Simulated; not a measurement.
A decomposition energy, worked out: MgCd5O6

These are results of DFT PBE, scalar-relativistic, plane waves, PAW, not measurements. All cells share a 420 eV cutoff and Γ-centred k meshes spaced at most about 0.3 Å⁻¹ (about 0.25 or finer for metals, 2π included). No spin polarisation.

Formation energies are uncorrected and refer to the elements' standard structures at the same level (O₂ as a molecule).

All energies are static (0 K, no zero-point motion).

A trial structure of MgCd5O6 (reached from: Mg and Cd ordered on rock salt sites; relaxed: space group P-3m1 (No. 164), a = 3.303 Å, c = 16.389 Å) has a formation energy of -1.259 eV/atom. At its composition the lowest mixture among the elements and 14 reference phases computed alike (others may be missing) consists of these:

```csv
phase,source,ΔE_f (eV/atom)
CdO (Fm-3m),textbook type,-1.010
MgO (Fm-3m),Materials Project,-2.685
```

**Question.** Write the balanced decomposition and find its energy per atom, per formula unit and per mole of formula units.

**Answer.** Balancing Mg, Cd and O gives MgCd5O6 → 5 CdO + MgO. The left side holds 12 atoms, and the products take 10/12 (CdO) and 2/12 (MgO) of them. The mixture therefore lies at 10/12 × (-1.010) + 2/12 × (-2.685) = -1.289 eV/atom. The reaction energy is -1.289 − (-1.259) = -0.030 eV/atom. Times 12 atoms that is -0.360 eV per MgCd5O6, and times 96.485 it is -35 kJ per mole of MgCd5O6. Decomposition is downhill, so the trial structure is unstable against this mixture.
